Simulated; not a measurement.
## Si in 3 trial structures

Si was placed in 3 structures, borrowed from other compounds or built from prototypes, and relaxed with PBEsol and then r2SCAN+rVV10, symmetry kept. Energies are static, from a final single point; gaps are the least over its mesh and special points. No spin polarisation and no zero-point or thermal terms; whether a cell exists isn't addressed.

```tsv
start	ends in	volume (Å³/atom)	energy, r2SCAN+rVV10 (meV/atom)	gap, r2SCAN+rVV10 (eV)	shaken (PBEsol)
4H polytype	P6_3/mmc	20.05	4	0.72	returns (8 atoms)
diamond	Fd-3m	20.07	0	0.74	returns (8 atoms)
lonsdaleite	P6_3/mmc	20.06	12	0.56	returns (8 atoms)
```
Energies count from the lowest cell; the last column tells what a randomly displaced small cell does when relaxed without symmetry, which tests only the distortions that fit it.

The two lowest cells, from diamond and 4H polytype, differ by 4 meV an atom, too little for a functional to decide. Other structures, not tried here, could lie lower.

The cells in order of energy (the first three):
- diamond: Fd-3m, 20.07 Å³ an atom. Si has 4 Si at 2.35 Å.
- 4H polytype: P6_3/mmc, 20.05 Å³ an atom. Si is surrounded by 4 Si at 2.35 Å; Si is surrounded by 4 Si at 2.35–2.37 Å.
- lonsdaleite: P6_3/mmc, 20.06 Å³ an atom. Around Si lie 4 Si at 2.35–2.37 Å.

The lowest symmetric cell:
```xyz
2
Lattice="0.0000 2.7177 2.7177 2.7177 0.0000 2.7177 2.7177 2.7177 0.0000" Properties=species:S:1:pos:R:3 pbc="T T T"
Si    0.0000    0.0000    0.0000
Si    1.3588    1.3588    1.3588
```

Wall time of the runs with 2 to 8 atoms in the input: r2SCAN+rVV10 single point (3 runs), 2.2 to 8.8 s each; PBEsol relaxation (6 runs), 2.1 s to 1.7 min each; r2SCAN+rVV10 relaxation (3 runs), 4.1 to 20 s each. They ran on 2 to 4 threads of Arm Neoverse V1 or Arm Neoverse V2. This isn't a like-for-like benchmark. The hosts were shared with other jobs. The program was a development build.
